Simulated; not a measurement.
The calculation used an electronic-structure code, DFT PBE, scalar-relativistic, plane waves, PAW. Cutoff 420 eV, Γ-centred meshes of about 0.25 Å⁻¹ or finer for metals and 0.3 Å⁻¹ for insulators (2π included), Gaussian smearing. No spin polarisation.

Temperature and zero-point effects are left out.

Compare these two cells of PtBr2, each relaxed at this level.

A.

```
CELL_PARAMETERS angstrom
4.78497 -1.81533 0.00000
4.78497 1.81533 0.00000
-3.02126 0.00000 6.64326
ATOMIC_POSITIONS crystal
Pt 0.00000 0.00000 0.00000
Br 0.56177 0.56177 0.24757
Br 0.43823 0.43823 0.75243
```

B.

```
CELL_PARAMETERS angstrom
4.71688 0.00000 0.00000
0.00000 6.56539 0.00000
-0.34054 0.00000 6.55572
ATOMIC_POSITIONS crystal
Pt 0.49971 0.25004 0.24997
Pt 0.50030 0.75004 0.75003
Br 0.35922 0.94532 0.04946
Br 0.35973 0.55465 0.44040
Br 0.64027 0.05465 0.55960
Br 0.64078 0.44532 0.95054
```

Problem. Which form is favoured at zero pressure, and by what margin per atom?

Solution. A is lower, by 174 meV/atom. A has space group C2/m (No. 12), 38.5 Å³/atom and a gap of 0.83 eV on its mesh; B has space group P2_1 (No. 4), 33.8 Å³/atom and a gap of 0.09 eV. In A, Pt has 4 Br at 2.45 Å; Br has 2 Pt at 2.45 Å. In B, Pt is surrounded by 4 Br at 2.47 Å; Br on its first site is surrounded by 2 Pt at 2.47 Å; Br on its second site is surrounded by 2 Pt at 2.47 Å. Both come from trial cells of a structure search, whose lowest cell (P-1, 41.5 Å³/atom) lies 10 meV/atom below the lower of the two.

Weakly bound directions are ill-defined at this level, which has no dispersion term (C2/m, P2_1), and this can change margins and order among such cells. Spin–orbit coupling, which can matter for Pt, is left out. Kohn–Sham gaps at this level usually fall short of measured ones. Small gaps are read on the mesh alone, and bands can cross between its points. With atoms moved at random, A (by 10 meV/atom) fell into a lower structure. B had no clear such test and can be a saddle point. Some structure types and database cells were kept out of the candidates from the start, so a known form may be missing.

Wall time of the runs, where recorded: PBE cell relaxation (3 runs, 3 to 6 atoms), 25 s to 3.8 min each on one thread; PBE phonon run, 5.2 min on 3 threads. They ran on Intel Xeon at 2.7 GHz. Launch command of the longest: `dft run input.yaml --threads 3 --pin off --max-ram 7680MiB --backend cpu --events-out ev --progress --plain --runs-dir out`. This isn't a like-for-like benchmark. The hosts were shared, so the times are rough. The program was a development build.
